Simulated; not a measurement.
input.yaml

```yaml
crystal:
  lattice:
    - [-1.8156458347, 1.8156458347, 1.8156458347]
    - [1.8156458347, -1.8156458347, 1.8156458347]
    - [1.8156458347, 1.8156458347, -1.8156458347]
  atoms:
    - { symbol: Sc, position: [0.0, 0.0, 0.0] }
hamiltonian:
  xc: pbe
  pseudopotentials:
    kind: paw
    paw:
      Sc: "pseudopotentials/Sc.paw"
basis:
  ecutwfc: 420
  fft_grid_basis: typed
kpoints:
  mp_grid: { grid: [14, 14, 14], shift: [0, 0, 0] }
magnetization:
  spin_polarized: false
scf:
  occupations: { method: fermi_dirac, width: 0.1 }
  lower_state_search: "off"
output:
  stress: true
```

Output

```
Engine: dft, x86_64-unknown-linux-gnu
Pseudopotentials: kind: paw
Pseudopotential: Sc, paw, valence charge 11, recommended cutoff 420 eV (normal) 
Functional definition: PBE
  parameter kappa = 0.804
  parameter beta = 0.06672455060314922
  exchange = pbe_x(kappa = kappa, mu = beta*pi^2/3)
  correlation = pbe_c(beta = beta)
Crystal: 1 atoms, lattice volume = 23.942 Å³
Basis set: ecut = 420 eV, 459 PW (Γ)
Bands: 10, of which v1, the nominal top of the filled ones, is band 6 counted from 1 (5 counted from 0)
Symmetry: 48 space group operations
Space group: Im-3m (ITA 229), of the structure as read, at distance tolerance 2.9e-5 Å
k-points: 104 of 2744
Non-local potential: Sc, projectors of the file, l = 0: 3, l = 1: 2, l = 2: 3, l = 3: 1
PAW form: soft (Blöchl's): semilocal exchange-correlation on the pseudo side does not see the compensation charge
PAW one-centre angular grid: Sc, 590 points (default); XC on 64 Gauss nodes
Initial density: superposition of atomic densities (neutral atoms: chi_scale 0, normalization atom), corrected by the library's trained network
Initial wavefunctions: pseudopotential atomic-orbital guess
Functional: x = pbe(κ = 0.804, μ = 0.2195149727645171), c = pbe(β = 0.06672455060314922)
SCF iter   1: F=—  HF=-2135.739629 eV  |F-HF|=—  |Δ(HF+E_count)|=         —  Δρ=8.78e-4  dr2=8.99e-5  ethr=1.77e-3  ⟨swp⟩=4.1  Hψ=5382  notcnv=0
SCF iter   2: F=—  HF=-2135.739372 eV  |F-HF|=—  |Δ(HF+E_count)|=   2.57e-4  Δρ=4.40e-4  dr2=1.95e-5  ethr=8.17e-7  ⟨swp⟩=2.1  Hψ=2341  notcnv=0
SCF iter   3: F=—  HF=-2135.739402 eV  |F-HF|=—  |Δ(HF+E_count)|=   3.00e-5  Δρ=7.45e-5  dr2=8.21e-7  ethr=1.77e-7  ⟨swp⟩=3.0  Hψ=1625  notcnv=0
SCF iter   4: F=—  HF=-2135.739403 eV  |F-HF|=—  |Δ(HF+E_count)|=   3.88e-7  Δρ=3.79e-5  dr2=3.24e-7  ethr=7.46e-9  ⟨swp⟩=2.2  Hψ=1596  notcnv=0
iter 5 did not close the SCF: its close was put off for the readings that it lacked (scf_convergence_deferred on its scf_iter line)
SCF iter   5: F=-2135.739403 eV  HF=-2135.739403 eV  |F-HF|=1.75e-10  |Δ(HF+E_count)|=   2.50e-8  Δρ=1.17e-5  dr2=1.82e-8  ethr=2.94e-9  ⟨swp⟩=2.5  Hψ=1580  notcnv=0
SCF iter   6: F=-2135.739403 eV  HF=-2135.739403 eV  |F-HF|=7.08e-10  |Δ(HF+E_count)|=   6.50e-9  Δρ=3.05e-6  dr2=5.40e-10  ethr=1.65e-10  ⟨swp⟩=1.8  Hψ=3256  notcnv=0
SCF 1 converged in 6 iterations: F = -2135.739403 eV  dr2 = 5.40e-10
SCF converged after 6 iterations
Free energy (F): -2135.739403 eV
Harris-Foulkes:  -2135.739403 eV  (|F-HF|=7.08e-10)
Internal energy: -2135.661251 eV  (E = F + TS)
E sigma→0 (E₀):  -2135.700327 eV
Entropy (-TS):   -0.078152 eV (-78.152 meV/atom)
Fermi energy:    9.705806 eV
--- Per-component energies (eV) ---
  E_band       = -164.706336
  E_kinetic    = 260.755973
  E_local      = -830.154142  (includes V_loc(G=0)·N_el)
  E_nonlocal   = 83.345855
  E_hartree    = 283.205357
  E_xc         = -104.196852
  E_vxc        = -128.968541  (∫ρ·V_xc dr)
  E_paw        = -955.533598  (= ΣΔE_a)
  E_vpaw       = -116.096380  (= ΣTr[D̂ρ^β])
  E_aug_tail   = 0.000009  (compensation charges beyond the density's cutoff)
  E_ewald      = -873.083854
  E_smearing   = -0.078152  (= −TS)
  E_closure    = 0.000000  (closes the sum)
  Σ components = -2135.739403   (vs F -2135.739403, Δ=0.00e0)
--- Stress (GPa, compression-positive) ---
        2.307302      -0.000000       0.000000
        0.000000       2.307302      -0.000000
        0.000000      -0.000000       2.307302
  P = ⅓ Tr σ = 2.3073 GPa (23.073 kbar)
```

Timing: the PBE equation of state behind this took 2.9 s of wall time on one thread (processor not recorded). The program was a development build.
